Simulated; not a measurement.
Level of theory: DFT PBE, scalar-relativistic, plane waves, PAW. All cells share a 420 eV cutoff and Γ-centred k meshes spaced at most about 0.3 Å⁻¹ (about 0.25 or finer for metals, 2π included). No spin polarisation.

Temperature and zero-point effects are left out.

Task: Which of these relaxed structures of GaCu3W is the lowest in energy?
A.

```
CELL_PARAMETERS angstrom
3.26159 0.00000 0.00000
0.00000 3.26159 0.00000
0.00000 0.00000 6.77190
ATOMIC_POSITIONS crystal
Ga 0.00000 0.00000 0.91656
Cu 0.50000 0.00000 0.38859
Cu 0.00000 0.50000 0.38859
Cu 0.50000 0.50000 0.09820
W 0.50000 0.50000 0.69653
```

B.

```
CELL_PARAMETERS angstrom
-1.36149 1.36149 9.04174
1.36149 -1.36149 9.04174
1.36149 1.36149 -9.04174
ATOMIC_POSITIONS crystal
Ga 0.45736 0.45736 0.00000
Cu 0.64788 0.64788 0.00000
Cu 0.23907 0.23907 0.00000
Cu 0.05579 0.05579 0.00000
W 0.84301 0.84301 0.00000
```

Result: B. The other, A, lies 0.39 eV/atom higher. Forms: B I4mm; A P4mm. Counting all near atoms (those within 1.25 times the shortest distance at each site; a plus sign parts nearer from farther groups; a slash parts the counts of unlike sites): B has Ga 12, Cu 12, W 12; A has Ga 8+4, Cu 4+4/9, W 9+4. Origin: A, invented; B, invented, then shaken at random and relaxed again. Shaken at random and relaxed again, A falls into B, 0.39 eV/atom lower, so it is a saddle point or a shallow minimum. Even the lowest of the cells shown lies +0.12 eV/atom against the elements.

These runs have no spin–orbit coupling, which can matter for W. Cells without such a test can be saddle points. Some structure types and database cells were kept out of the candidates from the start, so a known form may be missing.
